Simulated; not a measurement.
## Settings compared: LuSi2Ru2

Run with:

```bash
dft run input.yaml --threads 1 --pin off --max-ram 2560MiB --backend cpu --events-out ev --progress --plain --runs-dir out
```

Input:

```yaml
crystal:
  lattice:
    - [0.0, 4.077304, 0.0]
    - [4.077304, 0.0, 0.0]
    - [2.038652, 2.038652, -4.699181]
  atoms:
    - { symbol: Ru, position: [0.75, 0.25, 0.5] }
    - { symbol: Ru, position: [0.25, 0.75, 0.5] }
    - { symbol: Lu, position: [0.0, 0.0, 0.0] }
    - { symbol: Si, position: [0.375, 0.375, 0.25] }
    - { symbol: Si, position: [0.625, 0.625, 0.75] }
  symmetry: { tolerance: 0.0003 }
kpoints:
  mp_grid: { grid: [5, 5, 5], shift: [0, 0, 0] }
magnetization:
  spin_polarized: false
scf:
  occupations: { method: fermi_dirac }
hamiltonian:
  pseudopotentials: { kind: paw }
  xc: pbe
basis:
  ecutwfc: 420
output:
  forces: true
  stress: true
  eigenvalues: true
```

Origin of the cell: a known structure type with other elements, at an estimated volume, so it need not be a known compound.

The smearing width isn't typed, so it takes its default of 0.1 eV.

Output of this run (shortened):

```
SCF iter   1: F=—  HF=-27765.650171 eV  Δρ=4.00e-3  dr2=6.27e-3
SCF iter   2: F=—  HF=-27765.643956 eV  Δρ=1.92e-3  dr2=1.97e-3
SCF iter   3: F=—  HF=-27765.643296 eV  Δρ=4.35e-4  dr2=1.51e-4
SCF iter   4: F=—  HF=-27765.643285 eV  Δρ=2.73e-4  dr2=4.86e-5
SCF iter   5: F=—  HF=-27765.643260 eV  Δρ=1.67e-4  dr2=2.05e-5
SCF iter   6: F=—  HF=-27765.643251 eV  Δρ=5.16e-5  dr2=2.47e-6
SCF iter   7: F=—  HF=-27765.643250 eV  Δρ=9.56e-6  dr2=1.18e-7
SCF iter   8: F=-27765.643250 eV  HF=-27765.643250 eV  Δρ=2.11e-6  dr2=3.76e-9
SCF 1 converged in 8 iterations: F = -27765.643250 eV  dr2 = 3.76e-9
SCF converged after 8 iterations
Free energy (F): -27765.643250 eV
Harris-Foulkes:  -27765.643250 eV  (|F-HF|=2.07e-9)
Internal energy: -27765.565330 eV  (E = F + TS)
E sigma→0 (E₀):  -27765.604290 eV
Entropy (-TS):   -0.077919 eV (-15.584 meV/atom)
Fermi energy:    16.788246 eV
--- Per-component energies (eV) ---
  E_band       = -130.980878
  E_kinetic    = 1544.378115
  E_local      = -10224.542662  (includes V_loc(G=0)·N_el)
  E_nonlocal   = 1315.051619
  E_hartree    = 4085.212813
  E_xc         = -716.749159
  E_vxc        = -839.674489  (∫ρ·V_xc dr)
  E_paw        = -15322.136484  (= ΣΔE_a)
  E_vpaw       = -96.617319  (= ΣTr[D̂ρ^β])
  E_aug_tail   = -0.000292  (compensation charges beyond the density's cutoff)
  E_ewald      = -8446.779280
  E_smearing   = -0.077919  (= −TS)
  Σ components = -27765.643250   (vs F -27765.643250, Δ=0.00e0)
--- Forces (eV/Å), atoms counted from 1 ---
  atom   1  Ru     0.000000     0.000000    -0.000000
  atom   2  Ru    -0.000000     0.000000     0.000000
  atom   3  Lu     0.000000     0.000000     0.000000
  atom   4  Si     0.000000     0.000000    -0.426437
  atom   5  Si    -0.000000     0.000000     0.426437
  max |Σ_I F_I| component: 5.55e-17 eV/Å
--- Stress (GPa, compression-positive) ---
        7.580471      -0.000000       0.000000
       -0.000000       7.580471       0.000000
        0.000000       0.000000       7.805788
  P = ⅓ Tr σ = 7.6556 GPa (76.556 kbar)
```

The same input was run again with these changes:

1. `accuracy` default → medium
2. `scf.occupations.method` fermi_dirac → tetrahedron
3. `accuracy` default → medium; `scf.convergence.dr2_threshold` default → 1.0e-11
4. `scf.occupations.method` fermi_dirac → gaussian; `scf.occupations.width` default → 0.15

```json
{"run": "base", "end": "converged", "SCF iterations": "8", "P (GPa)": "7.66", "max force component (eV/Å)": "0.426", "moment (μB)": "–", "ΔE(σ→0) (meV/atom)": "0"}
{"run": "1", "end": "converged", "SCF iterations": "8", "P (GPa)": "7.66", "max force component (eV/Å)": "0.426", "moment (μB)": "–", "ΔE(σ→0) (meV/atom)": "0.00"}
{"run": "2", "end": "converged", "SCF iterations": "8", "P (GPa)": "7.69", "max force component (eV/Å)": "0.546", "moment (μB)": "–", "ΔE(σ→0) (meV/atom)": "-1.12"}
{"run": "3", "end": "converged", "SCF iterations": "11", "P (GPa)": "7.66", "max force component (eV/Å)": "0.426", "moment (μB)": "–", "ΔE(σ→0) (meV/atom)": "0.00"}
{"run": "4", "end": "converged", "SCF iterations": "7", "P (GPa)": "7.60", "max force component (eV/Å)": "0.427", "moment (μB)": "–", "ΔE(σ→0) (meV/atom)": "0.55"}
```

Energies are compared only where functional, datasets, charge and starting cell are the same.

Caveats of the base run: no moments, though an odd count or open d shells may carry them; no spin-orbit coupling, though heavy elements are present; the k mesh is coarse if the cell is a metal.

Run 2: forces and stress under tetrahedra may miss the slope of the energy.

The base run took 4.2 s on 1 thread of Arm Neoverse V2, on a shared host, peak memory 0.37 GiB, from the program's own first density.
